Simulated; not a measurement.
**Notes on KNa$_{2}$AgO$_{2}$**

```xyz
12
Lattice="10.1339 0.0425 -0.0248 0.0227 5.4241 0.0232 -0.0097 0.0170 3.9684" Properties=species:S:1:pos:R:3 pbc="T T T"
O     1.4248    4.0769    0.1304
O     8.6465    1.2906   -0.0039
O     6.5957    4.0939    1.8360
O     3.6115    1.5601    1.9309
Ag    0.0193    5.3919    3.8612
Ag    5.0565    2.6771    2.0072
K    10.1372    2.8489    1.9249
K     4.9670    5.4067    3.8991
Na    2.7971    2.1779    3.9067
Na    7.5322    3.3418    3.9054
Na    7.6659    0.5967    1.8685
Na    2.5170    4.8314    1.9053
```

Single point with r2SCAN, no spin polarisation. Cutoff 500 eV, PAW datasets, 2×4×5 (shifted by 0.5, 0.5, 0 steps) k mesh, gaussian filling (width 0.0147 eV).

- Forces: The largest is on Ag6: 4.92 eV/Å, components (3.68, 3.24, -0.39). It makes 172° with the line to a nearest neighbour, O4 at 1.83 Å, pointing away from it.
- Contacts: O–Ag at 1.83 Å: least valence density 1.19 e/Å³ and ELF 0.25 there. O–Na at 2.22 Å: least valence density 0.19 e/Å³ and ELF 0.03 there, a closed-shell (ionic or weak) contact. K–O at 2.64 Å: least valence density 0.15 e/Å³ and ELF 0.05 there, a closed-shell (ionic or weak) contact. Both are smooth PAW fields, read partly inside the augmentation spheres.
- Band edges: Within 0.7 eV of the edges, the states project mainly on O p (74 %) and Ag d (21 %) below the gap and on Na s (29 %), K s (19 %) and O p (18 %) above it.
- Stress: The pressure is 1.8 GPa (compression positive), so with the atoms held at these fractions the cell would first expand; the forces are large, so a full relaxation may end otherwise. The principal stresses -0.7, 2.0, 4.2 GPa differ, so its shape would change too.
- Electronic structure: The gap on the k mesh is 2.15 eV; the mesh may miss the band edges, so the true gap of this level can be smaller.

Origin: a known structure type with other elements, at an estimated volume, so it need not be a known compound. Caveats: an odd or shifted mesh can miss the band edges, so this level's true gap may be smaller; atoms or cell far from equilibrium.

It took 86 s on 1 thread of Arm Neoverse V2, with other jobs on the host, peak memory 0.86 GiB, starting from a saved density. The time holds forces, stress, DOS, ELF.
